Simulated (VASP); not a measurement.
# ScS (Fm-3m) in VASP: relaxation of cell and atoms with PBE

Aim: the relaxation of cell and atoms of ScS with PBE.

Program: VASP 6.6.1. These are calculated values, not measurements. Logs are shortened: lines on timing, memory, paths and dates and some standing lists are left out, and cuts for length are marked.

**1. The structure**

It takes space group Fm-3m (No. 225, cubic). Conventional cell: a = 5.623 Å, b = 5.623 Å, c = 5.623 Å, α = 90.00°, β = 90.00°, γ = 90.00°. Sc (site symmetry m-3m) is surrounded by 6 S at 2.81 Å. Around S (site symmetry m-3m) lie 6 Sc at 2.81 Å.

The cell was built by a generator and needn't be a form met in nature.

**2. Relaxation of cell and atoms, PBE**

Contents of INCAR:

```
SYSTEM = ScS
PREC = Normal
ENCUT = 520
EDIFF = 1E-4
ISMEAR = 0
SIGMA = 0.15
LREAL = .FALSE.
LASPH = .TRUE.
NELM = 60
ALGO = Fast
ISIF = 3
LWAVE = .FALSE.
LCHARG = .FALSE.
GGA = PE
IBRION = 2
NSW = 24
EDIFFG = -0.08
```

Contents of KPOINTS:

```
Automatic mesh
0
G
  6 6 6
  0 0 0
```

Contents of POSCAR:

```
ScS
1.0
    0.0000000000      2.8116817900      2.8116817900
    2.8116817900      0.0000000000      2.8116817900
    2.8116817900      2.8116817900      0.0000000000
Sc S
1 1
Direct
    0.5000000000      0.5000000000      0.5000000000
    0.0000000000      0.0000000000      0.0000000000
```

Potentials or basis: VASP PAW PBE potentials, release 64 (Sc_sv, S).

Launch:

```console
> cat potpaw_PBE.64/Sc_sv/POTCAR potpaw_PBE.64/S/POTCAR > POTCAR
> mpirun -np 1 vasp_std > vasp.out
```

OUTCAR:

```text
SYSTEM = ScS
   PREC = Normal
   ENCUT = 520
   EDIFF = 1E-4
   ISMEAR = 0
   LREAL = .FALSE.
   LASPH = .TRUE.
   NELM = 60
   ISIF = 3
   GGA = PE
   IBRION = 2
   NSW = 24
   EDIFFG = -0.08

 ion  position               nearest neighbor table
   1  0.500  0.500  0.500-   2 2.81   2 2.81   2 2.81   2 2.81   2 2.81   2 2.81
   2  0.000  0.000  0.000-   1 2.81   1 2.81   1 2.81   1 2.81   1 2.81   1 2.81

  LATTYP: Found a face centered cubic cell.
 ALAT       =     5.6233635800

  Lattice vectors:

 A1 = (   0.0000000000,   2.8116817900,   2.8116817900)
 A2 = (   2.8116817900,   0.0000000000,   2.8116817900)
 A3 = (   2.8116817900,   2.8116817900,   0.0000000000)

Analysis of symmetry for initial positions (statically):
=====================================================================
 Subroutine PRICEL returns:
 Original cell was already a primitive cell.

 Routine SETGRP: Setting up the symmetry group for a
 face centered cubic supercell.

 Subroutine GETGRP returns: Found 48 space group operations
 (whereof 48 operations were pure point group operations)
 out of a pool of 48 trial point group operations.

The static configuration has the point symmetry O_h .

Analysis of symmetry for dynamics (positions and initial velocities):
=====================================================================
 Subroutine PRICEL returns:
 Original cell was already a primitive cell.

 Routine SETGRP: Setting up the symmetry group for a
 face centered cubic supercell.

 Subroutine GETGRP returns: Found 48 space group operations
 (whereof 48 operations were pure point group operations)
 out of a pool of 48 trial point group operations.

The dynamic configuration has the point symmetry O_h .

 Subroutine INISYM returns: Found 48 space group operations
 (whereof 48 operations are pure point group operations),
 and found     1 'primitive' translations

----------------------------------------------------------------------------------------

                                     Primitive cell

  volume of cell :      44.4558

  direct lattice vectors                    reciprocal lattice vectors
     0.000000000  2.811681790  2.811681790    -0.177829512  0.177829512  0.177829512
     2.811681790  0.000000000  2.811681790     0.177829512 -0.177829512  0.177829512
     2.811681790  2.811681790  0.000000000     0.177829512  0.177829512 -0.177829512

  length of vectors
     3.976318520  3.976318520  3.976318520     0.308009749  0.308009749  0.308009749

  position of ions in fractional coordinates (direct lattice)
     0.500000000  0.500000000  0.500000000
     0.000000000  0.000000000  0.000000000

  ion indices of the primitive-cell ions
   primitive index   ion index
                 1           1
                 2           2

----------------------------------------------------------------------------------------

[... 61 lines left out ...]
   LREAL  =      F    real-space projection
   EDIFFG = -.8E-01   stopping-criterion for IOM
   NSW    =     24    number of steps for IOM
   IBRION =      2    ionic relax: 0-MD 1-quasi-New 2-CG
   NFREE  =      1    steps in history (QN), initial steepest desc. (CG)
   ISIF   =      3    stress and relaxation
   ISYM   =      2    0-nonsym 1-usesym 2-fastsym
   POTIM  = 0.5000    time-step for ionic-motion
   TEBEG  =    0.0;   TEEND  =   0.0 temperature during run
   PSTRESS=    0.0 pullay stress
   NELECT =      17.0000    total number of electrons
   NUPDOWN=      -1.0000    fix difference up-down
   EMIN   =  10.00;   EMAX   =-10.00  energy-range for DOS
   EFERMI =   0.00;   METHOD = LEGACY
   ISMEAR =     0;   SIGMA  =   0.15  broadening in eV -4-tet -1-fermi 0-gaus
   EFERMI_NEDOS =   21; number of points for ismear=-14 and -15
   IALGO  =     68    algorithm
   IMIX   =      4    mixing-type and parameters
     AMIX     =   0.40;   BMIX     =  1.00
     AMIX_MAG =   1.60;   BMIX_MAG =  1.00
  volume/ion in A,a.u.               =      22.23       150.00
  Fermi-wavevector in a.u.,A,eV,Ry     =   1.188270  2.245504 19.211216  1.411985
  Thomas-Fermi vector in A             =   2.324403
   LORBIT       =      0    0 simple, 1 ext, 2 COOP (PROOUT), +10 PAW based schemes
   GGA     = PE    functional components
   LHFCALC =     F    Hartree Fock is set to
   AEXX    =    0.0000 exact exchange contribution
   IVDW    =     0    specifies the selected vdW correction
   LEPSILON=     F    determine dielectric tensor
   LRPA    =     F    only Hartree local field effects (RPA)
 conjugate gradient relaxation of ions
 non-spin polarized calculation
 RMM-DIIS sequential band-by-band and
 Gauss-broadening in eV      SIGMA  =   0.15
  energy-cutoff  :      520.00
  volume of cell :       44.46
 maximum number of plane-waves:      1243
   NGX = 15   NGY = 15   NGZ = 15

--------------------------------------- Ionic step        1  -------------------------------------------

 number of electron      17.0000000 magnetization

 Free energy of the ion-electron system (eV)
  ---------------------------------------------------
  ext. energy  EPLUGINS =         0.00000000
  ---------------------------------------------------
  free energy    TOTEN  =       -13.67422760 eV

  energy without entropy =      -13.66232323  energy(sigma->0) =      -13.66827541

 E-fermi :   5.6535     XC(G=0):  -9.7318

 val. band max:        5.6406084739   @ k =   0.1667   0.0000   0.0000
 cond. band min:       5.7434426887   @ k =   0.1667   0.0000   0.0000
 fundamental gap:      0.1028342148
 Fermi energy:         5.6534503607

 k-point     1 :       0.0000    0.0000    0.0000
  band No.  band energies     occupation
      1     -45.3485      2.00000
      2     -23.9372      2.00000
      3     -23.9372      2.00000
      4     -23.9372      2.00000
      5      -8.9137      2.00000
      6       2.6109      2.00000
      7       2.6109      2.00000
      8       2.6109      2.00000
      9       5.4532      1.94100
     10       5.4532      1.94100
     11       5.4556      1.93785
     12       6.3632      0.00000
[... 366 lines left out ...]
--------------------------------------- Ionic step        5  -------------------------------------------

 number of electron      17.0000007 magnetization

 Free energy of the ion-electron system (eV)
  ---------------------------------------------------
  ext. energy  EPLUGINS =         0.00000000
  ---------------------------------------------------
  free energy    TOTEN  =       -14.13590396 eV

  energy without entropy =      -14.12672144  energy(sigma->0) =      -14.13131270

 E-fermi :   7.5791     XC(G=0): -10.7705

 val. band max:        7.3689000862   @ k =   0.5000   0.3333   0.1667
 cond. band min:       7.6135040020   @ k =   0.1667   0.0000   0.0000
 fundamental gap:      0.2446039158
 Fermi energy:         7.5791232233

 k-point     1 :       0.0000    0.0000    0.0000
  band No.  band energies     occupation
      1     -42.8420      2.00000
      2     -21.4459      2.00000
      3     -21.4459      2.00000
      4     -21.4459      2.00000
      5      -7.9553      2.00000
      6       4.5407      2.00000
      7       4.5407      2.00000
      8       4.5407      2.00000
      9       7.2438      1.99843
     10       7.2438      1.99843
     11       7.2438      1.99843
     12       7.7300      0.15501
[... 252 lines left out ...]
  FREE ENERGIE OF THE ION-ELECTRON SYSTEM (eV)
  ---------------------------------------------------
  free  energy   TOTEN  =       -14.1359039610 eV

  energy  without entropy=      -14.1267214359  energy(sigma->0) =      -14.13131270

 reached required accuracy - stopping structural energy minimisation
```

Wall time 23 s (1 thread of Intel Xeon Platinum 8375C at 2.90GHz (Ice Lake), shared host); peak memory 0.14 GiB.

What came out:

| Quantity | Value |
| --- | --- |
| Free energy | -14.1359 eV |
| Relaxed volume | 17.70 Å³/atom |
| Relaxed cell | a = 3.686 Å, b = 3.686 Å, c = 3.686 Å, α = 60.00°, β = 60.00°, γ = 60.00° |
| Space group after relaxing (to 0.05 Å) | Fm-3m (No. 225) |
| Energy gained by relaxing | 230.8 meV/atom |
| Ionic steps | 5 |
| Pressure after relaxing | 0.7 GPa |
| Band gap on the k mesh | none (metal or under the smearing width) |

Step by step:
| step | energy change (eV) | largest force (eV/Å) | pressure (GPa) | volume (Å³) |
| --- | --- | --- | --- | --- |
| 1 | 0.0000 | 0.0000 | -13.59 | 44.46 |
| 2 | -0.4142 | 0.0000 | 7.61 | 33.39 |
| 3 | -0.4623 | 0.0000 | -1.42 | 35.60 |
| 4 | -0.4608 | 0.0000 | 0.93 | 35.23 |
| 5 | -0.4617 | 0.0000 | 0.69 | 35.40 |

Final structure:
```
Sc S
1.0
     0.00000    2.60605    2.60605
     2.60605    0.00000    2.60605
     2.60605    2.60605    0.00000
Sc S
1 1
Direct
  0.50000 0.50000 0.50000
  0.00000 0.00000 0.00000
```

Caveat: the volume moved by over 15 % at a fixed basis, so the end points are rough; the relaxation stopped at a loose force limit of 0.08 eV/Å, so its end isn't a converged minimum.
